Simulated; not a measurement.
## Thickness series of a HfB2/SiC/ZrB2 junction

Wanted: T(E), the conductance and its decay constant for HfB2/SiC/ZrB2. The lower electrode is HfB2 AlB2(0001), the upper one ZrB2 AlB2(0001); the barrier is SiC zinc blende(111) (whole bilayers). In the first transport cell, after relaxation, the nearest pair of electrode and barrier is B–Si at 2.93 Å, along the normal, too long for a bond, at the lower face and B–Si at 2.77 Å, at a slant, too long for a bond, at the upper one. A gap without bonds adds to the barrier. All share a net of side 3.15 Å, which strains the lower electrode by +0.0 %, the upper one by -0.9 % and the barrier by +1.7 %, against typed lattice constants near PBE's. The first steps treat the bulk electrodes alone.

Method: PBE DFT, plane waves, PAW files, in the first sound run; inputs show where later runs differ.

Report form: the programs' logs are mostly left out.

### 1. The structure

Symmetry: P6/mmm, No. 191, hexagonal system. The conventional cell has a = 3.150 Å, b = 3.150 Å, c = 3.490 Å, α = 90.00°, β = 90.00°, γ = 120.00°. Hf has 12 B at 2.52 Å nearest. Nearest to B lie 3 B at 1.82 Å and 6 Hf at 2.52 Å. Farther neighbours are not listed.

### 2. The strained electrode, electrode HfB2 AlB2(0001)

The electrode is held to the junction's net and relaxed along the normal; its spacing is used for the ideal lead layers.

The input, input.yaml:

```yaml
crystal:
  lattice:
    - [3.15, 0.0, 0.0]
    - [-1.575, 2.7279800219, 0.0]
    - [0.0, 0.0, 3.49]
  atoms:
    - { symbol: Hf, position: [0.0, 0.0, 0.0] }
    - { symbol: B, position: [0.3333333333, 0.6666666667, 0.5] }
    - { symbol: B, position: [0.6666666667, 0.3333333333, 0.5] }
kpoints:
  mp_grid: { grid: [12, 12, 9] }
scf:
  occupations: { method: fermi_dirac, width: 0.1 }
  max_iter: 150
hamiltonian:
  xc: pbe
relax:
  f_tol: 0.01
  max_steps: 40
  cell: { fix: [a, b, angles] }
```

On the command line:

```console
dft run input.yaml --threads 4 --pin off --max-ram 10240MiB --backend cpu --events-out ev --progress --plain --runs-dir out
```

It took 4.7 s on 4 threads of Arm Neoverse N1, shared host; peak memory 0.37 GiB; 16 s of CPU time.

Relaxation path:

```csv
step,energy less that of the first step (eV),largest force component (eV/Å),pressure (GPa),volume (Å³)
1,0.0000,0.0000,-0.96,29.99
2,-0.0001,0.0000,-0.41,29.92
3,-0.0001,0.0000,-0.65,29.95
4*,-0.0001,0.0000,-0.66,29.95
```

Relaxation steps marked * repeat the geometry before them on a plane-wave basis chosen anew for their cell, so energy and pressure can jump there.

Forces are held to the 24 operations that the run works with; a distortion that breaks them can't arise in this run.

```csv
"conventional cell, symmetrised",before,after,change
a (Å),3.150,3.150,-0.0 %
b (Å),3.150,3.150,-0.0 %
c (Å),3.490,3.485,-0.1 %
volume (Å³/atom),10.00,9.98,-0.1 %
```

Final coordinates:

```
Hf B
1.0
     3.15000    0.00000    0.00000
    -1.57500    2.72798    0.00000
     0.00000    0.00000    3.48528
Hf B
1 2
Cartesian
  0.0000 0.0000 0.0000
  0.0000 1.8187 1.7426
  1.5750 0.9093 1.7426
```

Numbers from this step:

```
free energy  : -16036.2213 eV
Fermi energy : 20.42 eV
pressure     : -0.6551 GPa
```

### 3. Layer spacing of the electrode, electrode ZrB2 AlB2(0001)

System of this step: ZrB2. The structure is hexagonal, space group P6/mmm (No. 191). Conventional cell: a = 3.150 Å, b = 3.150 Å, c = 3.573 Å, α = 90.00°, β = 90.00°, γ = 120.00°. Nearest to Zr lie 12 B at 2.55 Å. B has 3 B at 1.82 Å and 6 Zr at 2.55 Å nearest. Farther neighbours are not listed.

input.yaml, the sections that differ from step 2:

```yaml
crystal:
  lattice:
    - [3.15, 0.0, 0.0]
    - [-1.575, 2.7279800219, 0.0]
    - [0.0, 0.0, 3.5734433962]
  atoms:
    - { symbol: Zr, position: [0.0, 0.0, 0.0] }
    - { symbol: B, position: [0.3333333333, 0.6666666667, 0.5] }
    - { symbol: B, position: [0.6666666667, 0.3333333333, 0.5] }
# kpoints, scf, hamiltonian, relax: as in step 2
```

It took 4.2 s on 4 threads; peak memory 0.35 GiB; 14 s of CPU time.

The steps of the relaxation:

```csv
step,energy less that of the first step (eV),largest force component (eV/Å),pressure (GPa),volume (Å³)
1,0.0000,0.0000,1.36,30.71
2,-0.0005,0.0000,3.53,30.42
3,-0.0012,0.0000,2.47,30.56
4*,-0.0010,0.0000,2.46,30.56
```

Relaxation steps marked * repeat the geometry before them on a plane-wave basis chosen anew for their cell, so energy and pressure can jump there.

The run keeps the 24 symmetry operations that it works with, so distortions that break them were not tested.

```csv
"conventional cell, symmetrised",before,after,change
a (Å),3.150,3.150,-0.0 %
b (Å),3.150,3.150,-0.0 %
c (Å),3.573,3.556,-0.5 %
volume (Å³/atom),10.24,10.19,-0.5 %
```

The relaxed structure:

```xyz
3
Lattice="3.1500 0.0000 0.0000 -1.5750 2.7280 0.0000 0.0000 0.0000 3.5562" Properties=species:S:1:pos:R:3 pbc="T T T"
Zr    0.0000    0.0000    0.0000
B     0.0000    1.8187    1.7781
B     1.5750    0.9093    1.7781
```

Numbers from this step:

```yaml
free_energy: -4498.7235 eV
fermi_energy: 15.92 eV
pressure: 2.463 GPa
```

The cell shrank by 0.5 % in volume.

### 4. Relaxation

System of this step: HfB2/SiC/ZrB2. The cell holds 18 atoms: 2 Hf, 8 B, 3 C, 3 Si and 2 Zr. Its edges and angles: a = 3.150 Å, b = 3.150 Å, c = 34.417 Å, α = 90.0°, β = 90.0°, γ = 120.0°. Vacuum lies along c.

Tunnelling depends exponentially on distance, so the interfaces are relaxed first. A short slab in vacuum serves: only the barrier and the layers next to it are taken over, and later cells can add or drop layers in the barrier's middle. The dipole correction removes the field that unlike faces would set up across the vacuum.

The input, input.yaml:

```yaml
crystal:
  lattice:
    - [3.15, 0.0, 0.0]
    - [-1.575, 2.7279800219, 0.0]
    - [0.0, 0.0, 34.4169591671]
  atoms:
    - { symbol: Hf, position: [0.0, 0.0, 0.2324435451] }
    - { symbol: B, position: [0.33333333, 0.66666667, 0.2831452934] }
    - { symbol: B, position: [0.66666667, 0.33333333, 0.2831452934] }
    - { symbol: Hf, position: [0.0, 0.0, 0.3338470416] }
    - { symbol: B, position: [0.33333333, 0.66666667, 0.3845487899] }
    - { symbol: B, position: [0.66666667, 0.33333333, 0.3845487899] }
    - { symbol: C, position: [0.0, 0.0, 0.4165097774] }
    - { symbol: Si, position: [0.33333333, 0.66666667, 0.4346590794] }
    - { symbol: C, position: [0.33333333, 0.66666667, 0.4891069854] }
    - { symbol: Si, position: [0.66666667, 0.33333333, 0.5072562874] }
    - { symbol: C, position: [0.66666667, 0.33333333, 0.5617041934] }
    - { symbol: Si, position: [0.0, 0.0, 0.5798534954] }
    - { symbol: B, position: [0.33333333, 0.66666667, 0.6118144828] }
    - { symbol: B, position: [0.66666667, 0.33333333, 0.6118144828] }
    - { symbol: Zr, position: [0.0, 0.0, 0.6637284735] }
    - { symbol: B, position: [0.33333333, 0.66666667, 0.7156424642] }
    - { symbol: B, position: [0.66666667, 0.33333333, 0.7156424642] }
    - { symbol: Zr, position: [0.0, 0.0, 0.7675564549] }
kpoints:
  mp_grid: { grid: [8, 8, 1] }
scf:
  occupations: { method: fermi_dirac, width: 0.1 }
  max_iter: 150
hamiltonian:
  xc: pbe
efield:
  axis: 3
  dipole_correction: true
relax:
  f_tol: 0.04
  max_steps: 60
output:
  forces: true
```

Run time: 2.2 min. Hardware: 4 threads; peak memory 0.93 GiB; 8.5 min of CPU time.

Step by step:

```csv
step,energy less that of the first step (eV),largest force component (eV/Å)
1,0.0000,7.8943
2,-1.7849,4.4539
3,-3.6711,2.8364
4,-4.6842,1.2838
5,-5.3775,1.1009
6,-6.0238,1.1335
7,-6.5653,1.0453
8,-6.9102,0.4806
9,-7.0650,0.2327
10,-7.0426,0.7696
11,-7.0879,0.1539
12,-7.0973,0.0382
13,-7.0973,0.0383
```

Relaxation step 10 was tried and not accepted.

The run keeps the 6 symmetry operations that it works with, so distortions that break them were not tested.

The atoms that moved most (Å):

```csv
atom,dx,dy,dz,length
B6,0.000,0.000,-1.243,1.243
B5,0.000,0.000,-1.243,1.243
B3,0.000,0.000,-1.170,1.170
B2,0.000,0.000,-1.169,1.169
B14,0.000,0.000,1.159,1.159
Hf4,0.000,0.000,-1.148,1.148
Hf1,0.000,0.000,-1.107,1.107
B13,0.000,0.000,1.107,1.107
```

Numbers from this step:

| Item | Value |
| --- | --- |
| free energy | -43720.8449 eV |
| Fermi energy | 7.765 eV |

The largest force component on a free atom ends at 0.038 eV/Å. At one or more of this run's solves the program warned of density in the dipole ramp over its bound, where dipole, forces and levels can be off.

### 5. Transmission over a wide range of energy

This step: PBE DFT, plane waves, PAW files; ballistic transmission by layer matching between semi-infinite leads.

System of this step: HfB2/SiC/ZrB2. The cell holds 52 atoms: 32 B, 7 Hf, 3 C, 3 Si and 7 Zr. Its edges and angles: a = 3.150 Å, b = 3.150 Å, c = 73.373 Å, α = 90.0°, β = 90.0°, γ = 120.0°. Regions: left electrode, 23 atoms (16 B and 7 Hf); barrier, 6 atoms (3 C and 3 Si); right electrode, 23 atoms (16 B and 7 Zr). Vacuum lies along c.

The relaxed core is set between ideal electrode layers (this cell holds 6 atomic planes between the electrodes; where that differs from the relaxed slab, whole periods were copied in or cut out without a new relaxation), which the solver continues as semi-infinite leads. A wide energy window on a coarse mesh (12×12) shows where the Fermi level lies against the barrier's bands; the projected density of states shows how far the metals' states reach in.

The input, input.yaml:

```yaml
crystal:
  lattice:
    - [3.15, 0.0, 0.0]
    - [-1.575, 2.7279800219, 0.0]
    - [0.0, 0.0, 73.3731102412]
  atoms:
    - { symbol: B, position: [0.33333333, 0.66666667, 0.0954027978] }
    - { symbol: B, position: [0.66666667, 0.33333333, 0.0954027978] }
    - { symbol: Hf, position: [0.0, 0.0, 0.1191531923] }
    - { symbol: B, position: [0.33333333, 0.66666667, 0.1429035867] }
    - { symbol: B, position: [0.66666667, 0.33333333, 0.1429035867] }
    - { symbol: Hf, position: [0.0, 0.0, 0.1666539812] }
    - { symbol: B, position: [0.33333333, 0.66666667, 0.1904043756] }
    - { symbol: B, position: [0.66666667, 0.33333333, 0.1904043756] }
[... 40 atom lines left out ...]
    - { symbol: B, position: [0.66666667, 0.33333333, 0.8561302845] }
    - { symbol: Zr, position: [0.0, 0.0, 0.8803637433] }
    - { symbol: B, position: [0.33333333, 0.66666667, 0.9045972022] }
    - { symbol: B, position: [0.66666667, 0.33333333, 0.9045972022] }
kpoints:
  mp_grid: { grid: [12, 12, 1] }
scf:
  occupations: { method: fermi_dirac, width: 0.1 }
  max_iter: 150
hamiltonian:
  xc: pbe
output:
  transmission:
    kmesh: [12, 12]
    e_range: [-2, 3]
    de: 0.1
    leads: [[9, 12], [40, 43]]
  dos: { projected: true, e_range: [-6, 5], de: 0.05 }
  write_potential: true
  write_density: true
  volumetric_format: npy
  elf: true
```

Run time: 8.8 min. Hardware: 4 threads; peak memory 5.2 GiB.

This step gave:

```yaml
free_energy: -147020.8972 eV
fermi_energy: 12.31 eV
level_to_which_the_leads_are_filled: 0 eV from the Fermi level
transmission_at_the_fermi_level_a_spin_zone_mean: 0.06844
channels_of_the_lower_lead: 0.3403
channels_of_the_upper_lead: 0.3403
potential_step_in_the_lower_lead: 68.9 meV
potential_step_in_the_upper_lead: 57.6 meV
```

One spin. The transmission, zone mean by energy, zero at the Fermi level:

```csv
energy (eV),"transmission, zone mean"
-2.00,0.0986
-1.80,0.0827
-1.60,0.139
-1.50,0.103
-1.40,0.182
-1.30,0.0966
-1.00,0.0992
-0.80,0.106
-0.60,0.0685
-0.30,0.0656
-0.10,0.0684
0.00,0.0684
0.10,0.0624
0.40,0.0285
0.60,0.0454
0.90,0.0242
1.10,0.0166
1.30,0.0187
1.60,0.00915
1.80,0.0146
2.00,0.0112
2.30,0.0292
2.50,0.0963
2.70,0.127
2.80,0.103
2.90,0.131
3.00,0.108
```

One spin. The open channels, zone mean by energy, zero at the Fermi level:

```csv
energy (eV),lower lead,upper lead
-2.00,0.854,0.75
-1.90,0.938,0.875
-1.70,0.729,0.771
-1.60,0.854,0.854
-1.50,0.604,0.729
-1.30,0.604,0.521
-1.20,0.646,0.604
-1.10,0.632,0.604
-0.90,0.632,0.646
-0.80,0.632,0.632
-0.60,0.257,0.424
-0.50,0.174,0.215
-0.40,0.215,0.215
-0.20,0.340,0.340
-0.10,0.340,0.340
0.00,0.340,0.340
0.20,0.340,0.340
0.30,0.507,0.507
0.40,0.521,0.465
0.60,0.604,0.604
0.70,0.688,0.688
0.80,0.688,0.688
1.00,1.02,1.03
1.10,1.03,1.03
1.20,1.12,1.12
1.40,1.33,1.33
1.50,1.41,1.49
1.60,1.66,1.53
1.80,1.73,1.68
1.90,1.69,1.72
2.10,1.69,1.68
2.20,1.75,1.72
2.30,1.74,1.78
2.50,1.74,2.01
2.60,1.70,2.01
2.70,1.74,1.93
2.90,1.93,2.01
3.00,2.01,1.97
```

Transmission over k1 and k2. At 0.0000 eV from the Fermi level.

Values, 12 rows by 12 columns:
```
0.000 0.000 0.000 0.000 0.000 0.000 0.000 0.000 0.065 0.000 0.000 0.065
0.092 0.000 0.000 0.000 0.214 0.000 0.000 0.000 0.092 0.000 0.000 0.000
0.000 0.000 0.000 0.000 0.000 0.000 0.000 0.000 0.000 0.000 0.000 0.000
0.092 0.000 0.214 0.000 0.000 0.584 0.000 0.000 0.214 0.000 0.092 0.065
0.000 0.000 0.000 0.000 0.584 0.511 0.511 0.584 0.000 0.000 0.000 0.000
0.000 0.000 0.000 0.000 0.000 0.511 0.511 0.511 0.000 0.000 0.000 0.000
0.000 0.000 0.000 0.000 0.000 0.584 0.511 0.511 0.584 0.000 0.000 0.000
0.092 0.065 0.092 0.000 0.214 0.000 0.000 0.584 0.000 0.000 0.214 0.000
0.000 0.000 0.000 0.000 0.000 0.000 0.000 0.000 0.000 0.000 0.000 0.000
0.092 0.000 0.000 0.000 0.092 0.000 0.000 0.000 0.214 0.000 0.000 0.000
0.000 0.065 0.000 0.000 0.065 0.000 0.000 0.000 0.000 0.000 0.000 0.000
0.000 0.000 0.092 0.000 0.092 0.000 0.000 0.000 0.092 0.000 0.092 0.000
```
Columns: k1 (b1) from -0.5 to 0.417; rows upwards: k2 (b2) from -0.5 to 0.417.

Open channels of the lower lead over k1 and k2. At 0.0000 eV from the Fermi level.

Ten even steps from '0' (0.00) to '9' (2.00):
```
000000005005
500090005000
000000000000
509009009055
000095590000
000005550000
000009559000
555090090090
000000000000
500050009000
050050000000
005050005050
```
Columns: k1 (b1) from -0.5 to 0.417; rows upwards: k2 (b2) from -0.5 to 0.417.

Open channels of the upper lead over k1 and k2. At 0.0000 eV from the Fermi level.

Values, 12 rows by 12 columns:
```
0.00 0.00 0.00 0.00 0.00 0.00 0.00 0.00 1.00 0.00 0.00 1.00
1.00 0.00 0.00 0.00 2.00 0.00 0.00 0.00 1.00 0.00 0.00 0.00
0.00 0.00 0.00 0.00 0.00 0.00 0.00 0.00 0.00 0.00 0.00 0.00
1.00 0.00 2.00 0.00 0.00 2.00 0.00 0.00 2.00 0.00 1.00 1.00
0.00 0.00 0.00 0.00 2.00 1.00 1.00 2.00 0.00 0.00 0.00 0.00
0.00 0.00 0.00 0.00 0.00 1.00 1.00 1.00 0.00 0.00 0.00 0.00
0.00 0.00 0.00 0.00 0.00 2.00 1.00 1.00 2.00 0.00 0.00 0.00
1.00 1.00 1.00 0.00 2.00 0.00 0.00 2.00 0.00 0.00 2.00 0.00
0.00 0.00 0.00 0.00 0.00 0.00 0.00 0.00 0.00 0.00 0.00 0.00
1.00 0.00 0.00 0.00 1.00 0.00 0.00 0.00 2.00 0.00 0.00 0.00
0.00 1.00 0.00 0.00 1.00 0.00 0.00 0.00 0.00 0.00 0.00 0.00
0.00 0.00 1.00 0.00 1.00 0.00 0.00 0.00 1.00 0.00 1.00 0.00
```
Columns: k1 (b1) from -0.5 to 0.417; rows upwards: k2 (b2) from -0.5 to 0.417.

Projected DOS an atom over height of the atomic layer and energy from the Fermi level. Layers: B2 Hf B2 Hf B2 Hf B2 Hf B2 Hf B2 Hf B2 Hf B2 SiC C Si C Si B2 Zr B2 Zr B2 Zr B2 Zr B2 Zr B2 Zr B2 Zr B2; projections on atoms miss part of the total, and the computed bands can run out at the top of the range; a column is the mean of 3 neighbouring layers, the last of those left over.

Values in states/eV, 22 rows by 12 columns, each cell a mean:
```
0.41 0.82 0.50 0.80 0.40 0.19 0.19 0.90 0.54 0.87 0.55 0.58
0.41 0.73 0.52 0.74 0.41 0.20 0.17 0.83 0.60 0.96 0.54 0.60
0.40 0.63 0.39 0.64 0.38 0.17 0.25 0.88 0.55 0.87 0.54 0.74
0.38 0.60 0.40 0.61 0.39 0.13 0.18 0.68 0.43 0.72 0.39 0.58
0.36 0.60 0.36 0.59 0.37 0.11 0.18 0.66 0.40 0.68 0.42 0.51
0.29 0.50 0.34 0.49 0.29 0.09 0.31 0.61 0.38 0.60 0.41 0.42
0.23 0.53 0.35 0.54 0.22 0.05 0.16 0.49 0.38 0.55 0.36 0.34
0.14 0.32 0.31 0.35 0.12 0.04 0.16 0.44 0.33 0.53 0.24 0.23
0.12 0.19 0.14 0.20 0.12 0.11 0.34 0.31 0.18 0.29 0.12 0.17
0.18 0.13 0.07 0.13 0.22 0.25 0.14 0.15 0.08 0.13 0.10 0.38
0.56 0.17 0.09 0.17 0.29 0.23 0.11 0.23 0.09 0.15 0.14 0.80
0.23 0.19 0.12 0.19 0.33 0.15 0.14 0.31 0.14 0.22 0.15 0.34
0.39 0.33 0.18 0.29 0.29 0.22 0.35 0.41 0.23 0.38 0.29 0.57
0.26 0.39 0.27 0.43 0.39 0.32 0.32 0.47 0.37 0.52 0.35 0.33
0.58 0.49 0.32 0.46 0.38 0.40 0.36 0.67 0.57 0.68 0.62 0.88
0.55 0.57 0.50 0.58 0.58 0.60 0.41 0.56 0.48 0.54 0.50 0.45
0.41 0.57 0.55 0.56 0.46 0.52 0.44 0.69 0.78 0.77 0.77 0.43
0.44 0.65 0.69 0.66 0.46 0.51 0.45 0.45 0.50 0.53 0.45 0.27
0.27 0.40 0.43 0.41 0.39 0.38 0.44 0.39 0.42 0.38 0.42 0.21
0.26 0.33 0.39 0.34 0.26 0.42 0.41 0.32 0.38 0.34 0.37 0.25
0.30 0.30 0.35 0.30 0.28 0.41 0.37 0.25 0.26 0.23 0.26 0.23
0.28 0.23 0.25 0.23 0.26 0.20 0.26 0.19 0.23 0.21 0.21 0.28
```
Columns: height of the atomic layer (Å) from 8.74 to 65.5 (not evenly spaced); rows upwards: energy from the Fermi level (eV) from -6 to 5.

Valence density in the ca plane at fractional y = 0.000, with atoms of Hf and C and Si and Zr within 0.2 Å of it. It is the smooth field of the valence electrons, not physical close to the nuclei.

Ten steps, logarithmic in the rise over the least value, from '0' (0 e/Å³) to '9' (31 e/Å³), each cell a mean:
```
98620002589741000001233210000000000100000000
65311111356421100000123210000000001111100001
11111111111111111000111100011110001111000111
00112221100112221000011100112211001111001122
11111221111111221000011100112211001111001122
33211111133211110000122110001110001111100111
77510001478631000001233210000000001111100000
99620002699851000001233310000000000000000000
```
Columns run along c (16.0 Å, from fractional 0.36 to 0.57 of the cell), rows up along a (3.1 Å). Atoms in or near the plane, at fractional coordinates: Hf at (0.36, 0.00), Hf at (0.40, 0.00), C at (0.46, 0.00), Si at (0.54, 0.00).

Electrostatic potential energy in the ca plane at fractional y = 0.000, with atoms of Hf and C and Si and Zr within 0.2 Å of it. With pseudopotentials it is smooth inside the atoms' cores, unlike the true potential.

Ten even steps from '0' (-28 eV) to '9' (18 eV), each cell a mean:
```
99999999999999999999861000378874000057886200
99999999999999999999874212578886311468887521
99999999999999999988887667788888766788788766
99999999999999999987888888887788888887778888
99999999999999999987888778887788877888778877
99999999999999999998886445788887544678887643
99999999999999999999873000478875100258887300
99999999999999999999850010268873010047886101
```
Columns run along c (16.0 Å, from fractional 0.00 to 0.22 of the cell; values clipped at the 3rd and 97th percentile), rows up along a (3.1 Å). Atoms in or near the plane, at fractional coordinates: Hf at (0.12, 0.00), Hf at (0.17, 0.00), Hf at (0.21, 0.00).

ELF in the ca plane at fractional y = 0.000, with atoms of Hf and C and Si and Zr within 0.2 Å of it. It is the smooth field of the valence electrons, not physical close to the nuclei.

Ten even steps from '0' (0.03) to '9' (0.91), each cell a mean:
```
89721211698851110026744651000000013323342110
76313431367522442114799851023431125775543343
11147774211136886312578732368873236786334788
22478987422368998511234323589984345764125899
11368886311258998411356532479984246775225899
43125652134224664213799841246652135887434566
88511321588731221015778751001210014543443221
88720102798951000026611551000000012124342100
```
Columns run along c (16.0 Å, from fractional 0.36 to 0.57 of the cell), rows up along a (3.1 Å). Atoms in or near the plane, at fractional coordinates: Hf at (0.36, 0.00), Hf at (0.40, 0.00), C at (0.46, 0.00), Si at (0.54, 0.00).

At the Fermi level the transmission is 0.068, as a zone mean for one spin on this coarse mesh. At the Fermi level the layers of this cell's barrier hold from 0.054 to 0.64 states an eV and atom: none is empty there, through tails of the electrodes' states or through bands of its own. In the worse lead the potential repeats within 69 meV, which the program flags as too much for a lead, so G carries that doubt.

(Part 1 of 3 ends here.)

[Logs are printed without paths, hosts, clocks, repeated set-up lines and the standing remarks that a program may print on its own settings, such as how far it seeks lower states.]

[Hosts, paths, dates, database ids (printed as entryN), source tags and the programs' standing remarks are cut or masked in the printed files.]
